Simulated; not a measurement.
## Migration barriers of cation vacancies in rocksalt crystals

Calculated with an electronic-structure code (density functional theory, PAW, plane waves); no spin–orbit coupling unless a column names it. Nudged elastic band with a climbing image, PBEsol, fixed supercells of 63 atoms, the single k point (¼, ¼, ¼) without its symmetry partners, no charge corrections. The last column is HSE06 on the PBEsol first end and highest image.

```csv
crystal,atom that jumps,cell charge,moment (μB),jump of the moving atom (Å),barrier forward (eV),barrier back (eV),HSE06 forward (eV)
BaO,Ba,−2,0 (no spin),3.64,1.01,1.01,1.23
CaO,Ca,−2,0 (no spin),3.19,2.02,2.02,2.17
MgS,Mg,−2,0 (no spin),3.52,1.23,1.23,1.25
NaF,Na,−1,0 (no spin),3.11,0.79,0.79,0.81
RbCl,Rb,−1,0 (no spin),4.44,0.63,0.63,0.69
SrO,Sr,−2,0 (no spin),3.42,1.76,1.76,1.90
ZnO,Zn,−2,0 (no spin),2.86,?,?,?
```

Estimate the barrier for the jump of Zn in ZnO (cation vacancy, charge −2).

The run gave 0.84 eV forward and 0.84 eV back, HSE06 1.02 eV forward.

With an assumed attempt frequency of 10¹³ per second, and taking the larger of each row's two barriers, how often does the easiest jump occur at 300 K and at 1000 K?

Rb in RbCl (q = −1), 0.63 eV: 10¹³·exp(−0.63/0.02585) ≈ 3e+02 and 10¹³·exp(−0.63/0.08617) ≈ 7e+09 per second.

Each band follows one chosen jump, which needn't be the easiest path. The one k point singles out an axis, so ends can be distorted along it. These are migration barriers alone; diffusion also needs the defect to form.

The two alkali halides have the lowest barriers and the divalent compounds all lie above them, though ZnO, at 0.84 eV, only just exceeds NaF. Singly charged ions are held by weaker electrostatic forces, so less is lost when the cation leaves its octahedral site and squeezes past the anions. Among the alkaline-earth oxides the barrier falls from CaO through SrO to BaO even though the jump lengthens. This suggests that the wider, softer lattice more than offsets the larger cation.

Jump length is therefore no guide to the barrier: ZnO has the shortest jump but the lowest barrier of the divalent compounds. Zn²⁺ is small and favours tetrahedral coordination, as in wurtzite, the stable form at ambient pressure, so a path passing near a tetrahedral interstice would probably cost it little.

HSE06 raises every barrier but keeps the order, with BaO and MgS nearly level. RbCl thus remains the easiest case, but its rate at 300 K is much more sensitive to the choice of functional than its rate at 1000 K.

Cost: 7 timed runs behind this (PBEsol path search; inputs of 63 atoms) took 23 to 72 s of wall time each (median 30 s), on one NVIDIA GB200 or GB300 GPU, with 8 threads of Arm Neoverse V2. Launch command of the longest: `dft run in.yaml --threads 8 --pin off --max-ram 118750MiB --runs-dir r --events-out ev --progress --plain --backend cuda --devices 0,`. The hosts were shared, and the program was a development build.
